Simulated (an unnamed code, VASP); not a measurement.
## One calculation of Mo4Se9, two programs

```
Mo Se
1.0
     6.64000    0.00000    0.00000
    -3.32000    5.75041    0.00000
     0.00000    0.00000   15.15000
Mo Se
4 9
Direct
  0.01593 0.03251 0.16625
  0.01566 0.52142 0.16632
  0.51218 0.02474 0.16716
  0.50495 0.52138 0.16634
  0.34521 0.19195 0.27775
  0.34657 0.19085 0.05565
  0.34486 0.69041 0.27782
  0.34621 0.69316 0.05565
  0.84644 0.19213 0.27777
  0.84380 0.19098 0.05561
  0.84563 0.69215 0.27200
  0.84548 0.69195 0.05893
  0.84599 0.69487 0.42057
```

Alike in both runs: functional PBE; k mesh 2 × 2 × 1; occupations fermi-dirac, width 0.05 eV; no spin polarisation.

The unnamed code relaxed the structure, and its values are those at the end. VASP's run is a single point on that final structure, the one shown.

|  | VASP | unnamed code |
| --- | --- | --- |
| version | VASP 6.6.1 | unnamed code |
| potentials or method | VASP PAW PBE potentials, release 64 (Mo_sv, Se) | scalar-relativistic, plane waves, PAW |
| plane-wave cutoff (eV) | 520 | 420 |
| valence electrons in the cell | 110 | 200 |

|  | VASP | unnamed code | unnamed code less VASP |
| --- | --- | --- | --- |
| rms of the force components (eV/Å) | 0.017 | 0.005 | -0.0111 |

The functional is the same, so the differences come from potentials, cutoffs and numerics. The two sets of potentials don't hold the same shells in valence. The unnamed code warned: «xc_potential_rough_in_thin_density».

Caveats: the k mesh is coarse (spacing up to 0.55 Å⁻¹), so the values aren't converged.

Time and hardware:

|  | unnamed code | VASP |
| --- | --- | --- |
| wall time | 130 s | not given |
| run on | 2 threads | 1 core |
| processor | Arm Neoverse V1 | Intel Xeon Platinum 8488C (Sapphire Rapids) |
| launch command | `dft run input.yaml --threads 2 --pin off --max-ram 5120MiB --backend cpu --events-out ev --progress --plain --runs-dir out` | `mpirun -np 1 vasp_std > vasp.out` |

Each run was timed once on a shared host, so it is rough. The unnamed code's time covers its whole relaxation, of 14 steps. The unnamed code was a development build. These times show the scale of the cost.
